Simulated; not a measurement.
GaAg₃S₂: competing structures

Theory: DFT PBE, scalar-relativistic, plane waves, PAW. Settings: cutoff 420 eV, Γ-centred meshes spaced at most about 0.3 Å⁻¹, and about 0.25 Å⁻¹ or finer for metals (2π included), Gaussian smearing. No spin polarisation.

Energies over the elements count from the elements' standard structures at the same level, with no fitted energy shifts.

All energies are static (0 K, no zero-point motion). Only the structures computed here compete, so a lower one can exist. The k mesh leaves some 4 meV/atom of noise in the energy of each metallic cell. The reference form of S is held partly by dispersion forces, which this level lacks.

Invented guesses were relaxed alike, and ends that match in structure were merged. ΔE counts from the first row. Coordination counts S atoms around Ag and Ga (those within 1.25 times the shortest such distance or 1.15 times the sum of covalent radii; the shortest distance is added where it is long for a bond; a slash parts the counts of unlike sites). The ends were matched against large subsets of the Crystallography Open Database and the Materials Project, so a missing match doesn't prove that a structure is unreported.

| # | reached from | type and space group | atoms | Å³/atom | coordination | ΔE (meV/atom) | gap on mesh (eV) | in databases |
| --- | --- | --- | --- | --- | --- | --- | --- | --- |
| 1 | LaB2Ru3 type (P6/mmm) | P6/mmm (No. 191) | 6 | 21.4 | Ga 6 from 3.6 Å, Ag 4 | 0 | 0.00 | no match |
| 2 | random cell | P4/mmm (No. 123) | 6 | 23.6 | Ga 8 from 3.7 Å, Ag 4/8 from 3.7 Å | 205 | 0.00 | no match |
| 3 | random cell | P6/mmm (No. 191) | 6 | 32.6 | Ga 2, Ag 4 from 3.2 Å | 213 | 0.00 | no match |
| 4 | Ce2CoSi3 type (P-6m2) | P-6m2 (No. 187) | 6 | 19.7 | Ga 6 from 3.1 Å, Ag 6 from 3.1 Å | 218 | 0.00 | no match |
| 5 | random cell | P6/mmm (No. 191) | 6 | 30.9 | Ga 2, Ag 2/6 from 3.6 Å | 219 | 0.00 | no match |

The lowest: Space group P6/mmm (No. 191), hexagonal, a = 6.202 Å, c = 3.847 Å. Ga is surrounded by 6 S at 3.58 Å, 12 Ag at 3.65 Å and 2 Ga at 3.85 Å; around Ag lie 4 S at 2.63 Å, 4 Ag at 3.10 Å and 4 Ga at 3.65 Å; S is surrounded by 6 Ag at 2.63 Å, 3 Ga at 3.58 Å and 3 S at 3.58 Å. Its energy over the elements is +0.11 eV/atom. A positive value: parting into the elements would lower its energy. An observed structure of this formula, if there is one, may be missing.

```cif
data_structure
_symmetry_space_group_name_H-M 'P6/mmm'
_symmetry_Int_Tables_number 191
_cell_length_a 6.2016
_cell_length_b 6.2016
_cell_length_c 3.8465
_cell_angle_alpha 90.000
_cell_angle_beta 90.000
_cell_angle_gamma 120.000
_cell_volume 128.12
loop_
_atom_site_label
_atom_site_type_symbol
_atom_site_symmetry_multiplicity
_atom_site_Wyckoff_symbol
_atom_site_fract_x
_atom_site_fract_y
_atom_site_fract_z
_atom_site_occupancy
Ga1 Ga 1 a 0.00000 0.00000 0.00000 1
Ag1 Ag 3 g 0.50000 0.00000 0.50000 1
S1 S 2 c 0.66667 0.33333 0.00000 1
```

The second: Space group P4/mmm (No. 123), tetragonal, a = 5.151 Å, c = 5.342 Å. Ga has 2 Ag at 2.67 Å; Ag on its first site has 2 Ag at 2.67 Å; around Ag on its second site lie 4 S at 2.58 Å and 2 Ag at 2.67 Å; S has 4 Ag at 2.58 Å; 1 more site not described. Counting S atoms around Ag and Ga, the first has Ga 6 from 3.6 Å, Ag 4 and the second has Ga 8 from 3.7 Å, Ag 4/8 from 3.7 Å. Cells relaxed within their symmetry can be saddle points.

```cif
data_structure
_symmetry_space_group_name_H-M 'P4/mmm'
_symmetry_Int_Tables_number 123
_cell_length_a 5.1507
_cell_length_b 5.1507
_cell_length_c 5.3421
_cell_angle_alpha 90.000
_cell_angle_beta 90.000
_cell_angle_gamma 90.000
_cell_volume 141.72
loop_
_atom_site_label
_atom_site_type_symbol
_atom_site_symmetry_multiplicity
_atom_site_Wyckoff_symbol
_atom_site_fract_x
_atom_site_fract_y
_atom_site_fract_z
_atom_site_occupancy
Ga1 Ga 1 b 0.00000 0.00000 0.50000 1
Ag1 Ag 1 d 0.50000 0.50000 0.50000 1
Ag2 Ag 1 c 0.50000 0.50000 0.00000 1
Ag3 Ag 1 a 0.00000 0.00000 0.00000 1
S1 S 2 f 0.00000 0.50000 0.00000 1
```

Some candidate types were left out of the draw beforehand, so a known form may be missing.
